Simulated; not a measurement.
## Kick test of a cell of TaTi3Si8

The cell was found from a structure generator's guess, not taken from experiment.

Level of theory: DFT PBE, scalar-relativistic, plane waves, PAW. Cutoff 420 eV; k points 10×10×6 on the computed 12-atom cell (Γ-centred); Gaussian smearing, width 0.10 eV; no spin polarisation.

The cell below (12 atoms, space group C222 (No. 21)) is relaxed within its symmetry.

```cif
data_structure
_symmetry_space_group_name_H-M 'P 1'
_symmetry_Int_Tables_number 1
_cell_length_a 4.9210
_cell_length_b 4.9210
_cell_length_c 8.2932
_cell_angle_alpha 90.000
_cell_angle_beta 90.000
_cell_angle_gamma 121.333
_cell_volume 171.54
loop_
_atom_site_label
_atom_site_type_symbol
_atom_site_fract_x
_atom_site_fract_y
_atom_site_fract_z
_atom_site_occupancy
Ti1 Ti 0.00000 0.50000 0.25006 1
Ti2 Ti 0.50000 0.00000 0.74994 1
Ti3 Ti 0.00000 0.00000 0.00000 1
Ta1 Ta 0.50000 0.50000 0.50000 1
Si1 Si 0.00000 0.50000 0.59462 1
Si2 Si 0.50000 0.00000 0.08627 1
Si3 Si 0.00000 0.50000 0.91373 1
Si4 Si 0.50000 0.00000 0.40538 1
Si5 Si 0.50000 0.50000 0.83988 1
Si6 Si 0.00000 0.00000 0.33483 1
Si7 Si 0.50000 0.50000 0.16012 1
Si8 Si 0.00000 0.00000 0.66517 1
```

For the test it was strained at random (σ = 1.5 % a component), the atoms were moved at random (σ = 0.10 Å), and all was relaxed again on a coarse 6×6×4 mesh (in the run’s order of axes) with 0.20 eV smearing, with no symmetry imposed.

These runs have no spin–orbit coupling, which can matter for Ta.

Q: What happens?

A: It returns, within 1 meV/atom of the unmoved cell on that mesh and with the same symmetry when read at 0.1 Å (P1 at 0.01 Å, so small strains and shifts remain). No instability shows in this cell; modes of other wave vectors, which need another repeat, aren't tested.

Wall time of the runs with 12 atoms in the input, where recorded: PBE single point, 7.8 s; PBE cell relaxation (2 runs), 90 s to 3.2 min each. They ran on 4 threads of Intel Xeon Platinum 8375C (Ice Lake). Launch command: `dft run input.yaml --threads 4 --pin off --max-ram 8192MiB --backend cpu --events-out ev --progress --plain --runs-dir out`. This isn't a like-for-like benchmark. The hosts were shared, so the times are rough. The program was a development build.
